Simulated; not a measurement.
4 guesses for Nb5N and where they end

Level of theory: DFT PBE, scalar-relativistic, plane waves, PAW. All cells share a 420 eV cutoff and Γ-centred k meshes spaced about 0.3 Å⁻¹ or finer (0.25 for metals, 2π included). No spin polarisation in the final relaxations.

Each guess was relaxed in cell and atoms at zero pressure, within the symmetry of its start. These are static total energies at zero pressure. Coordination counts Nb atoms around N (those within 1.25 times the shortest such distance or 1.15 times the sum of covalent radii; a plus sign parts nearer from farther groups).

```csv
guess,made from,start group,V start (Å³/atom),end group,V end (Å³/atom),coordination at the end,gap on mesh (eV),E over the lowest end (meV/atom)
1,a cell proposed by chemical analogy,I4/mmm,15.0,I4/mmm,16.0,N 2+4,0,0
2,a cell proposed by chemical analogy,P4/nmm,15.0,P4/nmm,15.7,N 6,0,46
3,a cell proposed by chemical analogy,I4/m,15.1,I4/m,16.2,N 6,0,87
4,a cell proposed by chemical analogy,P-3m1,15.1,?,?,?,?,?
```

Guess 4 as it starts:

```
Nb N
1.0
     3.08000    0.00000    0.00000
    -1.54000    2.66736    0.00000
     0.00000    0.00000   11.00000
Nb N
5 1
Direct
  0.33333 0.66667 0.10800
  0.66667 0.33333 0.89200
  0.66667 0.33333 0.30200
  0.33333 0.66667 0.69800
  0.00000 0.00000 0.50000
  0.00000 0.00000 0.00000
```

Question: Predict the end of this guess and its energy over the lowest end.

Answer: It ends in space group P-3m1 (No. 164), with a = 3.136 Å, c = 11.439 Å, 16.2 Å³/atom and no gap. It lies 131 meV/atom over the lowest end, above guess 3 and so the highest of the set. Counting Nb atoms around N, this end has N 6 and the lowest (guess 1) has N 2+4.

```cif
data_structure
_symmetry_space_group_name_H-M 'P-3m1'
_symmetry_Int_Tables_number 164
_cell_length_a 3.1357
_cell_length_b 3.1357
_cell_length_c 11.4385
_cell_angle_alpha 90.000
_cell_angle_beta 90.000
_cell_angle_gamma 120.000
_cell_volume 97.40
loop_
_atom_site_label
_atom_site_type_symbol
_atom_site_symmetry_multiplicity
_atom_site_Wyckoff_symbol
_atom_site_fract_x
_atom_site_fract_y
_atom_site_fract_z
_atom_site_occupancy
Nb1 Nb 2 d 0.33333 0.66667 0.10602 1
Nb2 Nb 2 d 0.66667 0.33333 0.31358 1
Nb3 Nb 1 b 0.00000 0.00000 0.50000 1
N1 N 1 a 0.00000 0.00000 0.00000 1
```

Energies over the elements count from the elements' standard structures at the same level (N₂ as a molecule), with no fitted energy shifts.

Question: Is the lowest end bound against the elements?

Answer: Yes: its formation energy is −0.38 eV/atom. Whether it is stable depends on the other phases of the system, which aren't compared here.

With atoms moved at random, I4/mmm came back. Without a clear test, and held by symmetry: P4/nmm, I4/m and P-3m1. A lower structure may well exist outside this small set. Some types were kept out of the candidates beforehand, so the set may lack a known form.

All four ends are metallic, as expected for a nitride so poor in nitrogen: N 2p states take up only part of the niobium valence electrons, leaving a partly filled 4d band that binds the metal framework. The ordering probably reflects how well that framework survives the insertion of nitrogen. The 2+4 surroundings in the lowest end resemble a distorted octahedral interstice of bcc niobium, the site nitrogen takes in the dilute solid solution. The P-3m1 end instead stacks close-packed niobium layers with nitrogen between some of them, which gives nitrogen a regular octahedron but gives up the bcc packing favoured by a roughly half-filled d band.

Neither nitrogen coordination nor density alone explains the ranking: the three ends with six neighbours still differ widely in energy, and the densest end, P4/nmm, is not the lowest. Even the P-3m1 end stays bound against the elements, so the Nb–N attraction outweighs the packing penalty. The harder test for the lowest end is separation into nitrogen-bearing bcc niobium and Nb₂N.

Timing: 8 of the runs behind this (PBE cell relaxation; inputs of 6 to 12 atoms) took 18 s to 4.6 min of wall time each (median 81 s), on one thread of Arm Neoverse V1. Launch command: `dft run input.yaml --threads 1 --pin off --max-ram 2560MiB --backend cpu --events-out ev --progress --plain --runs-dir out`. The hosts were shared, and the program was a development build.
